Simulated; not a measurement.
Input

```yaml
crystal:
  lattice:
    - [5.1068702159, 0.0, 0.0]
    - [-2.5534351079, 4.4226793408, 0.0]
    - [0.0, 0.0, 8.4478946793]
  atoms:
    - { symbol: Rb, position: [0.3333333333, 0.6666666667, 0.25] }
    - { symbol: Rb, position: [0.6666666667, 0.3333333333, 0.75] }
hamiltonian:
  xc: r2scan
  pseudopotentials:
    kind: paw_fr
    paw:
      Rb: "pseudopotentials/Rb.paw"
basis:
  ecutwfc: 500
  fft_grid_basis: typed
kpoints:
  mp_grid: { grid: [7, 7, 4], shift: [0, 0, 0] }
magnetization:
  noncollinear: true
  spin_orbit: true
scf:
  occupations: { method: fermi_dirac, width: 0.1 }
```

Output

```
Engine: dft, x86_64-unknown-linux-gnu
Pseudopotentials: kind: paw_fr
Pseudopotential: Rb, paw_fr, valence charge 9, recommended cutoff 500 eV (meta_gga) 
Functional definition: r2SCAN
  parameter k0 = 0.174
  parameter k1 = 0.065
  parameter a1 = 4.9479
  exchange = r2scan_x(k0 = k0, k1 = k1, a1 = a1)
  correlation = r2scan_c
non-collinear run that drives no moment, with spin-orbit: no starting moment large enough to seed its density (crystal.atoms[].spin), no starting occupations that ask for one, no magnetisation constraint and no magnetic field, so the semilocal B_xc is pinned to zero
Crystal: 2 atoms, lattice volume = 190.805 Å³
Basis set: ecut = 500 eV, 4807 PW (Γ), exchange–correlation on 160×160×256 points (64 copies of the dense FFT grid, shifted against one another)
Bands: 26, of which v1, the nominal top of the filled ones, is band 18 counted from 1 (17 counted from 0)
Symmetry: 24 space group operations + 24 with time reversal
Magnetic group: BNS 194.264 (UNI 1494), of the structure as read, at distance tolerance 5.8e-5 Å
k-points: 24 of 196
Projection manifold: j_resolved (fully-relativistic pseudo-atomic orbitals)
Non-local potential: Rb, projectors of the file, l = 0: 3, l = 1: 4, l = 2: 4
PAW form: soft (Blöchl's): semilocal exchange-correlation on the pseudo side does not see the compensation charge
PAW frozen core: Rb, regenerated for the run's functional (the file was generated under x = pbe(κ = 0.804, μ = 0.2195149727645171), c = pbe(β = 0.06672455060314922))
PAW one-centre angular grid: Rb, 302 points (default); XC on 224 Gauss nodes
Initial density: superposition of atomic densities (chi_scale 0.1, normalization cell)
Initial wavefunctions: pseudopotential atomic-orbital guess
Functional: x = r2scan, c = r2scan; τ floored in thin density (d = 2e-4 eV/Å³)
iter 1 solved again at ethr=2.62e-4 eV; its pass at ethr=3.10e-3 eV (dr2=4.72e-2 eV) is discarded
SCF iter   1: F=—  HF=-6547.909006 eV  |F-HF|=—  |Δ(HF+E_count)|=         —  Δρ=3.65e-3  dr2=4.65e-2  dr2_τ=6.21e-4  dr2_m=0.00e0 (ungated)  ethr=2.62e-4  |M|=0.00e0 ∫|m|=0.00e0 μB  |m|>n=0.0e0 m-floor=0.0e0 τ_xc=0.0e0  β_m=0.30  ⟨swp⟩=1.2  Hψ=2467  notcnv=0
spin=Noncollinear: Kerker preconditioning applied to the charge; magnetization (m_x, m_y, m_z) channels mix plain (no charge-response kernel on spin).
SCF iter   2: F=—  HF=-6547.938431 eV  |F-HF|=—  |Δ(HF+E_count)|=   2.94e-2  Δρ=2.81e-3  dr2=3.22e-2  dr2_τ=1.12e-4  dr2_m=0.00e0 (ungated)  ethr=2.58e-4  |M|=0.00e0 ∫|m|=0.00e0 μB  |m|>n=0.0e0 m-floor=0.0e0 τ_xc=0.0e0  β_m=0.63  ⟨swp⟩=2.2  Hψ=436  notcnv=0
SCF iter   3: F=—  HF=-6547.950404 eV  |F-HF|=—  |Δ(HF+E_count)|=   1.20e-2  Δρ=8.75e-4  dr2=3.42e-3  dr2_τ=1.21e-5  dr2_m=0.00e0 (ungated)  ethr=1.79e-4  |M|=0.00e0 ∫|m|=0.00e0 μB  |m|>n=0.0e0 m-floor=0.0e0 τ_xc=0.0e0  β_m=0.82  ⟨swp⟩=2.0  Hψ=576  notcnv=0
SCF iter   4: F=—  HF=-6547.954316 eV  |F-HF|=—  |Δ(HF+E_count)|=   3.91e-3  Δρ=2.92e-4  dr2=4.40e-4  dr2_τ=8.14e-7  dr2_m=0.00e0 (ungated)  ethr=1.90e-5  |M|=0.00e0 ∫|m|=0.00e0 μB  |m|>n=0.0e0 m-floor=0.0e0 τ_xc=0.0e0  β_m=0.80  ⟨swp⟩=2.0  Hψ=535  notcnv=0
SCF iter   5: F=—  HF=-6547.953703 eV  |F-HF|=—  |Δ(HF+E_count)|=   6.13e-4  Δρ=1.11e-4  dr2=5.97e-5  dr2_τ=2.94e-7  dr2_m=0.00e0 (ungated)  ethr=2.44e-6  |M|=0.00e0 ∫|m|=0.00e0 μB  |m|>n=0.0e0 m-floor=0.0e0 τ_xc=0.0e0  β_m=0.90  ⟨swp⟩=3.0  Hψ=514  notcnv=0
SCF iter   6: F=—  HF=-6547.953761 eV  |F-HF|=—  |Δ(HF+E_count)|=   5.86e-5  Δρ=3.72e-5  dr2=9.83e-6  dr2_τ=2.06e-8  dr2_m=0.00e0 (ungated)  ethr=3.32e-7  |M|=0.00e0 ∫|m|=0.00e0 μB  |m|>n=0.0e0 m-floor=0.0e0 τ_xc=0.0e0  β_m=0.95  ⟨swp⟩=2.0  Hψ=364  notcnv=0
SCF iter   7: F=—  HF=-6547.953756 eV  |F-HF|=—  |Δ(HF+E_count)|=   5.73e-6  Δρ=1.32e-5  dr2=8.18e-7  dr2_τ=8.60e-9  dr2_m=0.00e0 (ungated)  ethr=5.46e-8  |M|=0.00e0 ∫|m|=0.00e0 μB  |m|>n=0.0e0 m-floor=0.0e0 τ_xc=0.0e0  β_m=0.97  ⟨swp⟩=3.0  Hψ=512  notcnv=0
SCF iter   8: F=—  HF=-6547.953756 eV  |F-HF|=—  |Δ(HF+E_count)|=   4.57e-7  Δρ=3.67e-6  dr2=1.02e-7  dr2_τ=4.95e-11  dr2_m=0.00e0 (ungated)  ethr=4.55e-9  |M|=0.00e0 ∫|m|=0.00e0 μB  |m|>n=0.0e0 m-floor=0.0e0 τ_xc=0.0e0  β_m=0.99  ⟨swp⟩=2.8  Hψ=526  notcnv=0
SCF iter   9: F=-6547.953756 eV  HF=-6547.953756 eV  |F-HF|=2.24e-8  |Δ(HF+E_count)|=   1.71e-9  Δρ=1.95e-6  dr2=2.36e-8  dr2_τ=1.14e-11  dr2_m=0.00e0 (ungated)  ethr=5.56e-10  |M|=0.00e0 ∫|m|=0.00e0 μB  |m|>n=0.0e0 m-floor=0.0e0 τ_xc=0.0e0  ⟨swp⟩=2.6  Hψ=649  notcnv=0
SCF 1 converged in 9 iterations: F = -6547.953756 eV  dr2 = 2.36e-8
SCF converged after 9 iterations
Magnetization: |M| = 0.0000 μB,  M = (+0.0000, +0.0000, +0.0000) μB
Absolute magnetization: 0.0000 μB (∫|m|)
  site 0: m = (+0.0000, +0.0000, +0.0000) μB, |m| = 0.0000 μB  (R = 2.11 Å)
  site 1: m = (+0.0000, +0.0000, +0.0000) μB, |m| = 0.0000 μB  (R = 2.11 Å)
Free energy (F): -6547.953756 eV
Harris-Foulkes:  -6547.953756 eV  (|F-HF|=2.24e-8)
Internal energy: -6547.901161 eV  (E = F + TS)
E sigma→0 (E₀):  -6547.927458 eV
Entropy (-TS):   -0.052595 eV (-26.298 meV/atom)
Fermi energy:    1.807763 eV
--- Per-component energies (eV) ---
  E_band       = -253.305584
  E_kinetic    = 382.494695
  E_local      = -1435.916212  (includes V_loc(G=0)·N_el)
  E_nonlocal   = 345.036477
  E_hartree    = 405.503645
  E_xc         = -245.945982
  E_vxc        = -297.394742  (∫ρ·V_xc dr)
  E_paw        = -5261.557339  (= ΣΔE_a)
  E_vpaw       = -75.125064  (= ΣTr[D̂ρ^β])
  E_aug_tail   = -0.000001  (compensation charges beyond the density's cutoff)
  E_vtau       = 16.592403  (kinetic-family band-sum trace: ∫τ·v_τ [+ j·A + Jᵃ·Aᵃ] dr)
  E_ewald      = -737.222422
  E_core_change = -0.294022  (= ΣΔE_core)
  E_smearing   = -0.052595  (= −TS)
  E_closure    = -0.000000  (closes the sum)
  Σ components = -6547.953756   (vs F -6547.953756, Δ=0.00e0)
```

Launched by

```sh
dft run input.yaml --threads 1 --pin off --max-ram 3584MiB --backend cpu --events-out ev --progress --plain --runs-dir out
```

On 1 thread of Intel(R) Xeon(R) Platinum 8259CL CPU @ 2.50GHz (Skylake/Cascade Lake) (shared host) this took about 45 s of wall time and 44 s of CPU time.
